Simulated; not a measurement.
# ZnCdTe2: a closer look at a trial structure, part 2 of 2

This session takes a relaxed cell of ZnCdTe2 and sets out to get its elastic tensor, get the carriers' masses and repeat the electronic structure at other levels of theory.

unnamed code; DFT PBE, scalar-relativistic, plane waves, PAW. The steps go on from the part before.

## Step 5: Level of theory: HSE06

The input, input.yaml:

```yaml
crystal:
  lattice:
    - [4.5106990105, 0.0, 0.0]
    - [0.0, 4.5106990105, 0.0]
    - [0.0, 0.0, 6.4381156553]
  atoms:
    - { symbol: Zn, position: [0.5, 0.5, 0.5] }
    - { symbol: Cd, position: [0.0, 0.0, 0.0] }
    - { symbol: Te, position: [0.5, 0.0, 0.2697190502] }
    - { symbol: Te, position: [0.0, 0.5, 0.7302809498] }
basis:
  ecutwfc: 420
kpoints:
  mp_grid: { grid: [6, 6, 4] }
  band_path:
    path:
      - [[0.0, 0.0, 0.0], [0.0, 0.5, 0.0], [0.5, 0.5, 0.0], [0.0, 0.0, 0.0], [0.0, 0.0, 0.5], [0.0, 0.5, 0.5], [0.5, 0.5, 0.5], [0.0, 0.0, 0.5]]
      - [[0.0, 0.5, 0.0], [0.0, 0.5, 0.5]]
      - [[0.5, 0.5, 0.0], [0.5, 0.5, 0.5]]
    npoints: 4
hamiltonian:
  xc: hse06
scf:
  occupations: { method: gaussian, width: 0.02 }
output:
  forces: true
  stress: true
  eigenvalues: true
  populations: true
  dos: { projected: true, de: 0.02 }
  bader: false
  write_density: true
  write_potential: true
  elf: true
  volumetric_format: npy
```

Command:

```sh
dft run input.yaml --threads 1 --pin off --max-ram 2560MiB --backend cpu --events-out ev --progress --plain --runs-dir out
```

The log of the run:

```text
Warning: output.stress: scf.convergence.dr2_threshold = 1e-7 eV (the SCF's general default) is looser than the 4e-10 eV advised for a printed stress (1e-10 eV for each atom of the cell: 4). What an SCF threshold leaves in a stress goes as its square root, and in the free energy as the threshold itself, and one threshold admits the most on a small cell: of the crystals measured, under no hybrid functional and no lock of the moments, on runs that ended without the residual-converged pass, on stresses that held no estimate of that error, the worst erred by over 100 MPa in a component at 1e-7 eV an atom and by under 5 at 1e-10. Set scf.convergence.dr2_threshold to 4e-10 eV or tighter. The threshold is an SCF's pass mark: one that does not reach it within its budget of iterations ends unconverged, or closes short of it on a stop that the run arms, and scf.convergence.dr2_threshold's page says what that costs each kind of run
Warning: output.stress: scf.exx.energy_threshold = 1e-6 eV is looser than the 4e-8 eV advised for a stress under a hybrid functional (1e-8 eV for each atom of the cell: 4). Every SCF of the exchange loop can meet its threshold on dr2 while the loop round them stops early: no threshold on dr2 bounds what that leaves in the stress. Set scf.exx.energy_threshold to 4e-8 eV or tighter. The threshold is the loop's pass mark: a loop that does not reach it within its budget of cycles ends unconverged, and scf.exx.energy_threshold's page has the law
Warning: RAYON_NUM_THREADS=1 ignored (pool sized by the plan → 1); use --threads N
Engine: dft, x86_64-unknown-linux-gnu
Pseudopotentials: kind: paw
Pseudopotential: Zn, paw, valence charge 12, recommended cutoff 420 eV (normal), Zn.paw
Pseudopotential: Cd, paw, valence charge 20, recommended cutoff 420 eV (normal), Cd.paw
Pseudopotential: Te, paw, valence charge 16, recommended cutoff 420 eV (normal), Te.paw
Functional definition: HSE06
  parameter a = 0.25
  parameter omega = 0.11/bohr
  exchange = pbe_x - a*pbe_x_sr(omega) + a*exact_x_sr(omega)
  correlation = pbe_c
Crystal: 4 atoms, lattice volume = 130.993 Å³
Basis set: ecut = 420 eV, 2549 PW (Γ), exchange–correlation on 64×64×90 points (8 copies of the dense FFT grid, shifted against one another)
Bands: 39, of which v1, the nominal top of the filled ones, is band 32 counted from 1 (31 counted from 0)
Symmetry: 8 space group operations
Space group: P-4m2 (ITA 115), of the structure as read, at distance tolerance 5.1e-5 Å
k-points: 30 of 144 (time reversal used)
Non-local potential: Zn, projectors of the file, l = 0: 2, l = 1: 2, l = 2: 3, l = 3: 1
Non-local potential: Cd, projectors of the file, l = 0: 3, l = 1: 2, l = 2: 2, l = 3: 1
Non-local potential: Te, projectors of the file, l = 0: 2, l = 1: 2, l = 2: 2, l = 3: 2
PAW form: soft (Blöchl's): semilocal exchange-correlation on the pseudo side does not see the compensation charge
PAW frozen core: Zn, regenerated for the run's functional, and the local potential with it (the file was generated under x = pbe(κ = 0.804, μ = 0.2195149727645171), c = pbe(β = 0.06672455060314922))
PAW frozen core: Cd, regenerated for the run's functional, and the local potential with it (the file was generated under x = pbe(κ = 0.804, μ = 0.2195149727645171), c = pbe(β = 0.06672455060314922))
PAW frozen core: Te, regenerated for the run's functional, and the local potential with it (the file was generated under x = pbe(κ = 0.804, μ = 0.2195149727645171), c = pbe(β = 0.06672455060314922))
PAW one-centre angular grid: Zn, 590 points (default); XC on 64 Gauss nodes
PAW one-centre angular grid: Cd, 590 points (default); XC on 64 Gauss nodes
PAW one-centre angular grid: Te, 590 points (default); XC on 64 Gauss nodes
Initial density: superposition of atomic densities (neutral atoms: chi_scale 0, normalization atom), corrected by the library's trained network
Initial wavefunctions: pseudopotential atomic-orbital guess
Functional: x = pbe(κ = 0.804, μ = 0.2195149727645171), c = pbe(β = 0.06672455060314922), warm-up for x = pbe(κ = 0.804, μ = 0.2195149727645171) + 0.25 (exact − pbe) at short range (hse, ω = 0.20786987370883472 Å⁻¹), c = pbe(β = 0.06672455060314922); HSE06 as pw.x's `hse` composes it (authors' and Libxc's form: `xc: wpbeh`)
SCF iter   1: F=—  HF=-25535.218513 eV  |F-HF|=—  |Δ(HF+E_count)|=         —  Δρ=1.68e-3  dr2=6.60e-3  ethr=1.77e-3  ⟨swp⟩=10.2  Hψ=5110  notcnv=0
preconditioner: auto → none  [insulator: Δε(μ)=0.708 eV  Ē_g=10.657 eV  σ=0.020 eV  W_gap=1.00  n_scr=36 (ndim 8)  ℏωp=19.5 eV  f_vac=0.164  D(μ)=0.00/eV (n_scr^D=0)]
SCF iter   2: F=—  HF=-25535.218159 eV  |F-HF|=—  |Δ(HF+E_count)|=   3.53e-4  Δρ=1.09e-3  dr2=1.52e-3  ethr=1.03e-5  ⟨swp⟩=5.8  Hψ=3722  notcnv=0  defer=29
iter 3 solved again at ethr=2.30e-7 eV; its pass at ethr=2.37e-6 eV (dr2=1.47e-4 eV) is discarded
SCF iter   3: F=—  HF=-25535.217771 eV  |F-HF|=—  |Δ(HF+E_count)|=   3.88e-4  Δρ=2.84e-4  dr2=1.49e-4  ethr=2.30e-7  ⟨swp⟩=2.4  Hψ=5040  notcnv=0  defer=2
SCF iter   4: F=-25535.217849 eV  HF=-25535.217820 eV  |F-HF|=2.94e-5  |Δ(HF+E_count)|=   4.86e-5  Δρ=1.08e-4  dr2=2.01e-5  ethr=2.30e-7  ⟨swp⟩=4.1  Hψ=2592  notcnv=0  defer=2
SCF 1 stopped early in 4 iterations: F = -25535.217849 eV  dr2 = 2.01e-5
Initial density: handed on by an earlier stage of this run
Initial wavefunctions: those handed on with the density
Functional: x = pbe(κ = 0.804, μ = 0.2195149727645171) + 0.25 (exact − pbe) at short range (hse, ω = 0.20786987370883472 Å⁻¹), c = pbe(β = 0.06672455060314922); HSE06 as pw.x's `hse` composes it (authors' and Libxc's form: `xc: wpbeh`)
Exchange kernel: α = 0.2500, screened, ω = 0.2079 Å⁻¹, Wigner–Seitz truncation, v(0) = 1046.9008 eV·Å³, q-mesh 6×6×4, nearest image of the exchange supercell L = 25.75 Å, pair-density grid 24×24×30, without the augmentation charges, whose exchange is taken in its separable form by FFT convolution over the k-point mesh (sized by the pseudopotential files, 32×32×45 at the most), smooth part of the exact exchange by density-matrix convolution
Frozen-core exchange: fock
SCF iter   1: F=—  HF=-25548.110941 eV  |F-HF|=—  |Δ(HF+E_count)|=         —  Δρ=1.27e-2  dr2=1.11e-1  ethr=3.13e-7  ⟨swp⟩=9.9  Hψ=6066  notcnv=0
preconditioner: auto → none  [insulator: Δε(μ)=1.550 eV  Ē_g=12.732 eV  σ=0.020 eV  W_gap=1.00  n_scr=36 (ndim 8)  ℏωp=19.5 eV  f_vac=0.162  D(μ)=0.00/eV (n_scr^D=0)]
SCF iter   2: F=—  HF=-25548.080722 eV  |F-HF|=—  |Δ(HF+E_count)|=   3.02e-2  Δρ=2.19e-3  dr2=9.70e-3  ethr=3.13e-7  ⟨swp⟩=5.5  Hψ=4695  notcnv=0
SCF iter   3: F=—  HF=-25548.094047 eV  |F-HF|=—  |Δ(HF+E_count)|=   1.33e-2  Δρ=3.05e-3  dr2=6.25e-3  ethr=3.13e-7  ⟨swp⟩=5.0  Hψ=4278  notcnv=0
SCF iter   4: F=—  HF=-25548.093317 eV  |F-HF|=—  |Δ(HF+E_count)|=   7.30e-4  Δρ=1.21e-3  dr2=8.97e-4  ethr=3.13e-7  ⟨swp⟩=4.0  Hψ=3015  notcnv=0
SCF iter   5: F=—  HF=-25548.094516 eV  |F-HF|=—  |Δ(HF+E_count)|=   1.20e-3  Δρ=5.69e-4  dr2=2.70e-4  ethr=3.13e-7  ⟨swp⟩=4.1  Hψ=2976  notcnv=0
SCF iter   6: F=—  HF=-25548.094408 eV  |F-HF|=—  |Δ(HF+E_count)|=   1.08e-4  Δρ=7.48e-5  dr2=2.90e-5  ethr=3.13e-7  ⟨swp⟩=4.0  Hψ=2653  notcnv=0
SCF iter   7: F=-25548.094401 eV  HF=-25548.094401 eV  |F-HF|=7.40e-8  |Δ(HF+E_count)|=   6.30e-6  Δρ=1.76e-5  dr2=1.18e-6  ethr=3.17e-8  ⟨swp⟩=3.0  Hψ=2337  notcnv=0
SCF 2 stopped early in 7 iterations: F = -25548.094401 eV  dr2 = 1.18e-6
  Residual-converged pass: ⟨swp⟩=4.1  Hψ=3636  notcnv=0  max |occ|·‖R‖ = 6.3e-6 eV (tolerance 6.7e-6 eV)  dr2=1.15e-6  dr2_onsite=4.72e-8  max |Δocc| = 0.0e0
hybrid outer 1: dexx = +2.228e-2 eV, tail = 1.61e-4 eV
Exchange kernel: α = 0.2500, screened, ω = 0.2079 Å⁻¹, Wigner–Seitz truncation, v(0) = 1046.9008 eV·Å³, q-mesh 6×6×4, nearest image of the exchange supercell L = 25.75 Å, pair-density grid 24×24×30, without the augmentation charges, whose exchange is taken in its separable form by FFT convolution over the k-point mesh (sized by the pseudopotential files, 32×32×45 at the most), smooth part of the exact exchange by density-matrix convolution
Frozen-core exchange: fock
SCF iter   1: F=—  HF=-25548.094108 eV  |F-HF|=—  |Δ(HF+E_count)|=         —  Δρ=6.37e-5  dr2=3.77e-6  ethr=1.26e-6  ⟨swp⟩=4.9  Hψ=2603  notcnv=0
preconditioner: auto → none  [insulator: Δε(μ)=1.629 eV  Ē_g=12.575 eV  σ=0.020 eV  W_gap=1.00  n_scr=36 (ndim 8)  ℏωp=19.5 eV  f_vac=0.162  D(μ)=0.00/eV (n_scr^D=0)]
SCF iter   2: F=—  HF=-25548.094108 eV  |F-HF|=—  |Δ(HF+E_count)|=   5.76e-8  Δρ=2.03e-5  dr2=5.12e-7  ethr=5.52e-9  ⟨swp⟩=4.0  Hψ=3372  notcnv=0
SCF iter   3: F=—  HF=-25548.094109 eV  |F-HF|=—  |Δ(HF+E_count)|=   1.27e-6  Δρ=1.20e-5  dr2=1.35e-7  ethr=4.92e-10  ⟨swp⟩=4.6  Hψ=3136  notcnv=0  defer=7
SCF iter   4: F=—  HF=-25548.094109 eV  |F-HF|=—  |Δ(HF+E_count)|=   4.00e-8  Δρ=2.29e-6  dr2=7.13e-9  ethr=1.85e-10  ⟨swp⟩=3.0  Hψ=2498  notcnv=0  defer=1
SCF iter   5: F=-25548.094109 eV  HF=-25548.094109 eV  |F-HF|=3.60e-9  |Δ(HF+E_count)|=   2.51e-8  Δρ=2.03e-6  dr2=3.33e-9  ethr=5.86e-12  ⟨swp⟩=4.8  Hψ=3614  notcnv=0  defer=14
SCF 3 converged in 5 iterations: F = -25548.094109 eV  dr2 = 3.33e-9
  Residual-converged pass: ⟨swp⟩=3.1  Hψ=2463  notcnv=0  max |occ|·‖R‖ = 6.1e-7 eV (tolerance 6.3e-7 eV)  dr2=3.33e-9  dr2_onsite=1.64e-9  max |Δocc| = 0.0e0
hybrid outer 2: dexx = +1.623e-6 eV, tail = 6.43e-8 eV, Δε = 4.21e-3 eV (about 1.40e-4 eV left of the loop's levels), ΔF = 3.89e-3 eV/Å (tail 9.57e-4)
NSCF: frozen V_eff on 39 k-points
```

Run time: 55 min. Hardware: 1 thread of Intel Xeon at 2.70GHz, shared host.

The run hit its time limit, so its numbers aren't used.

## Step 6: Summary of results

The summary covers parts 1 to 2.

| quantity | value |
| --- | --- |
| C11, C12, C44 (relaxed-ion) | 65, 19, 23 GPa |
| C33, C13, C66 (relaxed-ion) | 55, 32, 11 GPa |
| B, G, E (Hill) (relaxed-ion) | 39, 17, 45 GPa |
| Poisson ratio (relaxed-ion) | 0.31 |
| Debye temperature | 183 K |
| largest piezoelectric component e, in size (relaxed-ion) | 0.11 C/m² |
| gap over the zone | 0.72 eV, direct |
| valence top, conduction bottom (fractional k) | (0.000, 0.000, 0.000), (0.000, 0.000, 0.000) |
| hole masses | 0.06 to 2.89 m0 along the directions sampled |
| electron masses | 0.06 to 0.07 m0 along the directions sampled |

What this shows: The tensor is positive definite (least eigenvalue 11 GPa), so the crystal resists every homogeneous strain. B/G = 2.28 lies over 1.75, which by Pugh's rule of thumb suggests ductile behaviour (a rule drawn from metals; insulators like this are brittle in practice); Young's modulus ranges from about 30 to 57 GPa with direction. Lacking a centre of inversion, it is piezoelectric, with |d| up to 4.8 pC/N. The curvatures give 0.06 m0 for electrons and 0.06 to 2.89 m0 for holes. These cover the sampled directions only. These runs have no spin-orbit coupling; with Te it would split and shift bands.
